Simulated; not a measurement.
# CdO: the cell at several levels of theory

One table from this session's results is given with a row withheld; the runs are named, their logs left out.

Code: an electronic-structure code. PAW datasets, plane waves, zero pressure. Note: simulated data, non-magnetic, for a generated structure that need not be the stable one.

## The system as given

This is the cell as the run starts from it, not yet at rest; its lengths are not the crystal's.

It is hexagonal, P6_3mc (No. 186); a = 3.172 Å, c = 10.360 Å in the conventional setting, 11.28 Å³ an atom. Around Cd lie 4 O at 1.94 Å; around O lie 4 Cd at 1.94 Å.

Structure file:

```cif
data_structure
_symmetry_space_group_name_H-M 'P6_3mc'
_symmetry_Int_Tables_number 186
_cell_length_a 3.1721
_cell_length_b 3.1721
_cell_length_c 10.3600
_cell_angle_alpha 90.000
_cell_angle_beta 90.000
_cell_angle_gamma 120.000
_cell_volume 90.28
loop_
_atom_site_label
_atom_site_type_symbol
_atom_site_symmetry_multiplicity
_atom_site_Wyckoff_symbol
_atom_site_fract_x
_atom_site_fract_y
_atom_site_fract_z
_atom_site_occupancy
Cd1 Cd 2 a 0.00000 0.00000 0.00000 1
Cd2 Cd 2 b 0.33333 0.66667 0.25000 1
O1 O 2 a 0.00000 0.00000 0.18750 1
O2 O 2 b 0.33333 0.66667 0.43750 1
```

The first run:

input.yaml

```yaml
crystal:
  lattice:
    - [3.1720892169, 0.0, 0.0]
    - [-1.5860446085, 2.7471098449, 0.0]
    - [0.0, 0.0, 10.3600433824]
  atoms:
    - { symbol: Cd, position: [0.0, 0.0, 0.0] }
    - { symbol: Cd, position: [0.3333333333, 0.6666666667, 0.25] }
    - { symbol: Cd, position: [0.0, 0.0, 0.5] }
    - { symbol: Cd, position: [0.6666666667, 0.3333333333, 0.75] }
    - { symbol: O, position: [0.0, 0.0, 0.1875] }
    - { symbol: O, position: [0.3333333333, 0.6666666667, 0.4375] }
    - { symbol: O, position: [0.0, 0.0, 0.6875] }
    - { symbol: O, position: [0.6666666667, 0.3333333333, 0.9375] }
kpoints:
  mp_grid: { grid: [12, 12, 2] }
hamiltonian:
  xc: pbe
scf:
  occupations: { method: fermi_dirac, width: 0.02 }
relax:
  f_tol: 0.005
  cell: {}
```

Command:

```sh
$ dft run input.yaml --threads 4 --pin off --max-ram 7372MiB --backend cpu --events-out ev --progress --plain --runs-dir out
```

Steps of the session up to this table: Relaxation with PBE; r2SCAN: cell and atoms; Relaxation with PBEsol; Relaxation with LDA.

One of the session's tables, all rows but one given; the rest of the session is left out.

| level | a (Å) | c (Å) | volume (Å³/atom) |
| --- | --- | --- | --- |
| PBE | 3.645 | 11.760 | 16.913 |
| r2SCAN | 3.608 | 11.569 | 16.304 |
| PBEsol | 3.592 | 11.541 | 16.116 |
| LDA | ? | ? | ? |

Q: Estimate the row for LDA from the others.

As computed: a (Å): 3.547; c (Å): 11.387; volume (Å³/atom): 15.511. In the column «a (Å)» it is the lowest.

**Reading.** The first relaxation changed the volume by +49.9 % from the start. The volume runs from LDA (least) to PBE (most), a spread of 9.0 %, or 2.9 % in length if all axes shared it alike.

Wall times with 8 atoms in the input: PBEsol relaxation, 28 s; LDA relaxation, 32 s; PBE relaxation, 38 s; r2SCAN relaxation, 38 s. They ran on 4 threads of Intel Xeon Platinum 8488C (Sapphire Rapids). The times give a sense of scale, and aren't a controlled comparison. The hosts were shared, and the program was a development build.
